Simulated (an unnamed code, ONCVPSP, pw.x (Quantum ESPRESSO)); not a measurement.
## molybdenum (Mo): does the ONCV potential hold in the solid?

- Element: Mo (Z = 42)
- Generator: ONCVPSP 4.0.1
- Type: optimised norm-conserving Vanderbilt (ONCV)
- Functional: LDA (Perdew-Wang 92)
- Relativity: scalar-relativistic
- Frozen core: [Ar] 3d10
- Valence charge: 14
- Reference configuration: 4s2 4p6 4d6
- Partial waves: 4s: rc 1.85 bohr, ncon 4, nbas 9, qcut 5.2 1/bohr, 2 projectors, debl 3.9 Ha; 4p: rc 1.85 bohr, ncon 4, nbas 8, qcut 8.1 1/bohr, 2 projectors, debl 2.6 Ha; 4d: rc 2.15 bohr, ncon 4, nbas 8, qcut 6.5 1/bohr, 1 projector
- Local potential: polynomial inside 1.70 bohr (lpopt 5, dvloc0 3 Ha)
- Core correction: Teter function, fcfact 5, rcfact 1.4

Atomic tests: cutoffs needed: 15 Ha and 19 Ha (the cutoffs (Ha) at which the residual kinetic energy of the hardest occupied pseudo-wave falls to 1 and 0.1 mHa per electron); ghost test: no bound ghost flagged; no localised positive-energy state flagged; largest excitation error: +18 meV (all-electron minus pseudo) for 4s2 4p6 4d4 5s2, out of 4 test configurations.

Crystal test: bcc Mo in pw.x 7.5, no spin, 15³ k-points, Fermi–Dirac smearing 0.01 Ry, cutoffs 50/200 Ry. The reference is all-electron LAPW (unnamed code) with the same functional, mesh and smearing; V0 and B0 come from Birch–Murnaghan fits to the pressures at five volumes. Errors are pseudo minus all-electron; Δ is the rms difference of the E(V) curves that follow from these fits, minima aligned, over ±6 % about the mean V0. Mesh and smearing are coarse, so the numbers serve the comparison and aren't converged zero-temperature values; the lattice is a test structure that the element need not adopt.

All-electron: a0 = 3.113 Å (V0 = 15.08 Å³/atom), B0 = 291.6 GPa.

Problem. How far does the potential miss the all-electron equation of state?

Solution. mean pressure error (GPa): +2.74; a0 (Å): 3.122; a0 error (%): +0.30; B0 error (%): +0.5; Δ (meV/atom): 8.8.

```tsv
V (Å³/atom)	P all-electron (GPa)	P pseudo (GPa)
14.314	16.92	20.34
14.690	8.05	11.09
15.067	0.24	2.94
15.444	-6.63	-4.23
15.820	-12.67	-10.54
```

Problem. At the middle volume, how do free energy and pressure move when the wave cutoff is lowered (ecutrho kept at four times it)?

Solution.

```tsv
cutoff (Ry)	shift of F (meV/atom)	shift of P (GPa)
22	+2320.2	-107.22
30	+185.2	-11.52
40	+18.9	-0.76
```

Input at the middle volume:

```
&control
  calculation='scf', prefix='x', pseudo_dir='./', outdir='./tmp', tstress=.true., disk_io='low'
/
&system
  ibrav=0, nat=1, ntyp=1, ecutwfc=50, ecutrho=200, nbnd=15,
  occupations='smearing', smearing='fd', degauss=0.01
/
&electrons
  conv_thr=1e-09, mixing_beta=0.4, electron_maxstep=70
/
ATOMIC_SPECIES
Mo 1.0 Mo.UPF
CELL_PARAMETERS angstrom
  -1.55592598 1.55592598 1.55592598
  1.55592598 -1.55592598 1.55592598
  1.55592598 1.55592598 -1.55592598
ATOMIC_POSITIONS crystal
Mo 0.0000 0.0000 0.0000
K_POINTS automatic
15 15 15 0 0 0
```

```bash
pw.x < Mo.scf.in > Mo.scf.out
```

Lines of the output:

```
Message from routine setup:
     using ibrav=0 with symmetry is DISCOURAGED, use correct ibrav instead
     lattice parameter (alat)  =       5.0927  a.u.
     unit-cell volume          =     101.6772 (a.u.)^3
     number of electrons       =        14.00
     number of Kohn-Sham states=           15
     kinetic-energy cutoff     =      50.0000  Ry
     charge density cutoff     =     200.0000  Ry
     scf convergence threshold =      1.0E-09
     Exchange-correlation= SLA  PW   NOGX NOGC
     number of k points=   120  Fermi-Dirac smearing, width (Ry)=  0.0100
     iteration #  1     ecut=    50.00 Ry     beta= 0.40
     total energy              =    -146.77156358 Ry
     estimated scf accuracy    <       0.18979540 Ry
     iteration #  2     ecut=    50.00 Ry     beta= 0.40
     total energy              =    -146.77758721 Ry
     estimated scf accuracy    <       0.02187544 Ry
     iteration #  3     ecut=    50.00 Ry     beta= 0.40
     total energy              =    -146.77960321 Ry
     estimated scf accuracy    <       0.00141556 Ry
     iteration #  4     ecut=    50.00 Ry     beta= 0.40
     total energy              =    -146.77971920 Ry
     estimated scf accuracy    <       0.00003880 Ry
     iteration #  5     ecut=    50.00 Ry     beta= 0.40
     total energy              =    -146.77972703 Ry
     estimated scf accuracy    <       0.00000171 Ry
     iteration #  6     ecut=    50.00 Ry     beta= 0.40
     total energy              =    -146.77972711 Ry
     estimated scf accuracy    <       0.00000002 Ry
     iteration #  7     ecut=    50.00 Ry     beta= 0.40
     total energy              =    -146.77972710 Ry
     estimated scf accuracy    <          7.3E-09 Ry
     iteration #  8     ecut=    50.00 Ry     beta= 0.40
     the Fermi energy is    21.8856 ev
!    total energy              =    -146.77972710 Ry
     estimated scf accuracy    <          6.1E-11 Ry
     smearing contrib. (-TS)   =      -0.00301722 Ry
     The total energy is F=E-TS. E is the sum of the following terms:
     one-electron contribution =     -16.42843893 Ry
     hartree contribution      =      17.86045047 Ry
     xc contribution           =     -26.91224306 Ry
     ewald contribution        =    -121.29647837 Ry
     convergence has been achieved in   8 iterations
          total   stress  (Ry/bohr**3)                   (kbar)     P=       29.39
```

The run at the middle volume (120 k-points, 8 iterations) took about 13 s on one core of a shared host (Intel(R) Xeon(R) Platinum 8259CL CPU @ 2.50GHz, 96 threads, 755 GiB, load 37).
